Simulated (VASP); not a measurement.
## VASP 6.6.1 run: RbCl

INCAR

```
LREAL = .FALSE.
LCHARG = .FALSE.
ENCUT = 520
ISMEAR = -1
NBANDS = 32
NELMDL = -12
LASPH = .TRUE.
SIGMA = 0.02
AMIX = 0.05
PREC = Accurate
NSW = 0
GGA = PE
IBRION = -1
EDIFF = 1E-7
ISIF = 2
NELM = 91
LWAVE = .FALSE.
```

KPOINTS

```
KPOINTS created by Atomic Simulation Environment
0
Gamma
6 6 6
0 0 0
```

POSCAR

```
Rb Cl
 1.0000000000000000
     0.0495871922749999    3.3058128185750002    3.3058128185746249
     3.3058128185750002    0.0495871922749999    3.3058128185746249
     3.3554000107999999    3.3554000107999999   -0.0000000000507502
 Rb  Cl
   1   1
Cartesian
  0.0000000000000000  0.0000000000000000  0.0000000000000000
  3.3554000108249999  3.3554000108249995  3.3058128185492492
```

The recommended PBE PAW datasets give the neutral cell 16 valence electrons.

Command

```
mpirun -np 1 vasp_std
```

OSZICAR

```
N       E                     dE             d eps       ncg     rms          rms(c)
DAV:   1     0.698265099947E+02    0.69827E+02   -0.59606E+03  2944   0.433E+02
DAV:   2    -0.304755276310E+01   -0.72874E+02   -0.68182E+02  3840   0.110E+02
DAV:   3    -0.693594825086E+01   -0.38884E+01   -0.38448E+01  3832   0.208E+01
DAV:   4    -0.703547776487E+01   -0.99530E-01   -0.99455E-01  3984   0.281E+00
DAV:   5    -0.703600373978E+01   -0.52597E-03   -0.52597E-03  3712   0.185E-01
DAV:   6    -0.703601477316E+01   -0.11033E-04   -0.11033E-04  3664   0.208E-02
DAV:   7    -0.703601509247E+01   -0.31932E-06   -0.31933E-06  3704   0.312E-03
DAV:   8    -0.703601510209E+01   -0.96170E-08   -0.96179E-08  2640   0.535E-04
DAV:   9    -0.703601510247E+01   -0.38244E-09   -0.39350E-09  2608   0.145E-04
DAV:  10    -0.703601510255E+01   -0.76398E-10   -0.53083E-10  1976   0.633E-05
...
DAV:  15    -0.665298769875E+01   -0.55067E-02   -0.24415E-02  3344   0.542E-01    0.224E+00
DAV:  16    -0.666917113339E+01   -0.16183E-01   -0.17030E-02  3296   0.462E-01    0.303E-01
DAV:  17    -0.666832344513E+01    0.84769E-03   -0.22773E-03  3584   0.232E-01    0.153E-01
DAV:  18    -0.666848213191E+01   -0.15869E-03   -0.61502E-04  3720   0.780E-02    0.929E-02
DAV:  19    -0.666887745715E+01   -0.39533E-03   -0.23001E-04  3304   0.555E-02    0.609E-02
DAV:  20    -0.666890250360E+01   -0.25046E-04   -0.18531E-05  3704   0.152E-02    0.590E-02
DAV:  21    -0.666891001641E+01   -0.75128E-05   -0.12041E-05  3264   0.150E-02    0.318E-02
DAV:  22    -0.666891510945E+01   -0.50930E-05   -0.34713E-06  3456   0.753E-03    0.176E-02
DAV:  23    -0.666891509423E+01    0.15220E-07   -0.67980E-08  3384   0.964E-04
   1 F= -.66689151E+01 E0= -.66689151E+01  d E =-.245558E-13
```

Standard output (part)

```
POSCAR found type information on POSCAR RbCl
 POSCAR found :  2 types and       2 ions
 LDA part: xc-table for (Slater+PW92), standard interpolation
 POSCAR, INCAR and KPOINTS ok, starting setup
 WAVECAR not read
 entering main loop
```

From OUTCAR

```
k-points           NKPTS =     46   k-points in BZ     NKDIM =     46   number of bands    NBANDS=     32

   NELECT =      16.0000    total number of electrons

   dimension x,y,z NGX =    36 NGY =   36 NGZ =   36
   dimension x,y,z NGXF=    72 NGYF=   72 NGZF=   72

  energy-cutoff  :      520.00
  volume of cell :       72.24
      direct lattice vectors                 reciprocal lattice vectors
     0.049587192  3.305812819  3.305812819    -0.153552013  0.153552013  0.151248733
     3.305812819  0.049587192  3.305812819     0.153552013 -0.153552013  0.151248733
     3.355400011  3.355400011 -0.000000000     0.149013530  0.149013530 -0.151248733

 k-points in reciprocal lattice and weights: KPOINTS created by Atomic Simulation Env
   0.00000000  0.00000000  0.00000000       0.005
   0.16666667 -0.00000000 -0.00000000       0.019
   0.33333333  0.00000000  0.00000000       0.019
   0.50000000 -0.00000000  0.00000000       0.009
   0.16666667  0.16666667 -0.00000000       0.009
   0.33333333  0.16666667  0.00000000       0.019
   0.50000000  0.16666667  0.00000000       0.019
  -0.33333333  0.16666667 -0.00000000       0.019
   ...

 E-fermi :  -1.3655

 k-point     1 :       0.0000    0.0000    0.0000
  band No.  band energies     occupation
      1     -25.8853      2.00000
      2     -13.9127      2.00000
      3      -9.9349      2.00000
      4      -9.9340      2.00000
      5      -9.9325      2.00000
      6      -1.9448      2.00000
      7      -1.9276      2.00000
      8      -1.9069      2.00000
      9       3.0243      0.00000
     10       5.9368      0.00000
     11       6.0564      0.00000
     12       6.1796      0.00000
     13       7.0325      0.00000
     14       7.0370      0.00000
     15      10.1383      0.00000
     16      14.9202      0.00000
     17      14.9409      0.00000
     18      14.9899      0.00000
     19      15.9413      0.00000
     20      16.1132      0.00000
     21      16.2877      0.00000
     22      17.3363      0.00000
     23      17.5911      0.00000
     24      17.8379      0.00000
     25      17.9481      0.00000
     26      17.9602      0.00000
     27      20.4407      0.00000
     28      22.5378      0.00000
     29      22.5538      0.00000
     30      23.0073      0.00000
     31      23.3235      0.00000
     32      23.9623      0.00000

 ...

  Total        0.2762908      0.2762908      0.2742627     -0.0670396      0.0000000      0.0000000
  in kB        6.1278756      6.1278756      6.0828953     -1.4868776      0.0000000      0.0000000
  external PRESSURE =       6.1128822 kB  Pullay stress =       0.0000000 kB

 POSITION                                       TOTAL-FORCE (eV/Angst)
 -----------------------------------------------------------------------------------
      0.00000      0.00000      0.00000         0.000000      0.000000     -0.000000
      3.35540      3.35540      3.30581         0.000000      0.000000      0.000000
 -----------------------------------------------------------------------------------
    total drift:                                0.000000      0.000000      0.000000

  FREE ENERGIE OF THE ION-ELECTRON SYSTEM (eV)
  ---------------------------------------------------
  free  energy   TOTEN  =        -6.6689150942 eV

  energy  without entropy=       -6.6689150942  energy(sigma->0) =       -6.66891509
```

It converged. Results: gap between bands v and c on the k mesh 4.93 eV; least direct gap on the k mesh 4.93 eV; pressure 0.6 GPa. Band v is the last that the valence electrons fill when counted band by band, and c is the next.

On sound settings PBE gives a gap of 4.93 eV on its mesh and a pressure of 0.6 GPa for the intended cell.

The run took about 2.2 min on one core of a shared host (Intel Xeon Platinum 8488C) and held 0.25 GiB at most.
